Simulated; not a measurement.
# Formation energy of VF3 (ReO3-type structure)

Computed with an electronic-structure code (plane waves, PAW, 420 eV cutoff): PBE, scalar-relativistic, collinear spin, 8×8×8 k-mesh, Gaussian smearing of 0.05 eV. The datasets are the program's generated set soft_2.

The start was a prototype's sites filled with these elements. The Crystallography Open Database lists the compound in space group R-3c, so this is a trial structure. The ideal cubic cell shuts out tilts of the octahedra, which such structures often take.

Symmetry: Pm-3m, No. 221, cubic system. Conventional cell: a = 3.880 Å, b = 3.880 Å, c = 3.880 Å, α = 90.00°, β = 90.00°, γ = 90.00°. V (site symmetry m-3m) has 6 F at 1.94 Å as nearest neighbours. F (site symmetry 4/mmm) has 2 V at 1.94 Å as nearest neighbours. (Neighbours are counted to 15 % beyond the shortest distance.)

The elements were computed in their standard states (gases as isolated molecules) with the same datasets, cutoff and functional. The compound's run is ferromagnetic, with site spin moments V 1.52 μB. Total energies depend on the potentials used, so only differences within one code and one set of settings carry meaning.

Energy of the relaxed cell (4 atoms, smearing extrapolated to zero): -5340.684 eV. Elements, in eV/atom: V -2912.411, F -805.594.

Problem. What is the formation energy?

Solution. [-5340.684 − (1 × -2912.411 + 3 × -805.594)] / 4 = -2.87 eV/atom, or -277 kJ per mole of atoms.

The value is for 0 K, without zero-point energy and without any correction for the binding of gas molecules. Uncorrected semilocal values for oxides, chalcogenides and halides often miss by tenths of an eV an atom. A negative value shows stability against the elements alone, not against other compounds or structures.

The run wasn't fully tested for a lower electronic state. Site moments are of spin, integrated over atomic spheres. The moments were started parallel, and the real magnetic order may be another.

The run behind this (4 atoms in its input, 2 SCF iterations) took 23 s on 2 threads of Arm Neoverse V2, with a peak memory of 0.43 GiB. Command: `dft run input.yaml --threads 2 --pin off --max-ram 2662MiB --backend cpu --events-out ev --progress --plain --runs-dir out`. The host was shared, so the time is rough. The program was a development build.
